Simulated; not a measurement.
**Equation of state of thallium, dhcp**

All numbers below come from DFT, LDA (PW92), plane waves (420 eV) with PAW, scalar-relativistic. (PAW data from PBE, frozen cores regenerated.)

The cell is scaled uniformly from the relaxed one, with fractional coordinates and shape fixed. Energies are extrapolated to zero smearing, pressures are those at the given smearing. Magnetic state: spin not included.

```json
{"V (Å³/atom)": "23.870", "E − E₀ (meV/atom)": "67.6", "P (GPa)": "7.84"}
{"V (Å³/atom)": "24.955", "E − E₀ (meV/atom)": "26.8", "P (GPa)": "4.53"}
{"V (Å³/atom)": "26.040", "E − E₀ (meV/atom)": "5.8", "P (GPa)": "1.98"}
{"V (Å³/atom)": "27.125", "E − E₀ (meV/atom)": "0.0", "P (GPa)": "0.01"}
{"V (Å³/atom)": "28.210", "E − E₀ (meV/atom)": "6.0", "P (GPa)": "-1.51"}
{"V (Å³/atom)": "29.295", "E − E₀ (meV/atom)": "20.9", "P (GPa)": "-2.67"}
{"V (Å³/atom)": "30.380", "E − E₀ (meV/atom)": "42.8", "P (GPa)": "-3.57"}
```

Fit a third-order Birch-Murnaghan equation.

V₀ = 27.07 Å³/atom, B₀ = 44 GPa, B₀′ = 5.5.

Cost: 7 timed runs behind this (inputs of 4 atoms) took 3.4 to 6.3 s of wall time each (median 5 s), on 2 threads (processor not recorded). The program was a development build.
